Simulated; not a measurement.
# Electric field gradients in CdHg

Computed with an electronic-structure code, DFT LDA, scalar-relativistic, plane waves, PAW. Cutoff 420 eV, 14×14×10 k-points (Γ-centred), Fermi-Dirac smearing of 0.15 eV. No spin polarisation.

Equilibrium structure at this level:
```yaml
crystal:
  lattice:
    - [3.05150, 0.00000, 0.13477]
    - [0.00000, 3.20786, 0.00000]
    - [-0.81276, 0.00000, 4.23189]
  atoms:
    - { symbol: Cd, position: [0.50000, 0.50000, 0.50000] }
    - { symbol: Hg, position: [0.00000, 0.00000, 0.00000] }
```

The cell was built by swapping an element in a database structure (itself possibly hypothetical) and relaxing; it need not be the stable form of this composition. In a metal these results depend on the k mesh and the smearing. Spin–orbit coupling is left out, which matters for gradients at heavy nuclei.

Q: Give V_zz (10²¹ V/m²) and the asymmetry η at each distinct site.

A:
```json
{"atom": "Cd (atom 1)", "V_zz": "-5.44", "η": "0.60"}
{"atom": "Hg (atom 2)", "V_zz": "-11.58", "η": "0.31"}
```

Cost: the run behind this (2 atoms in its input, 2 SCF iterations) took 29 s on one thread (processor not recorded). The program was a development build.
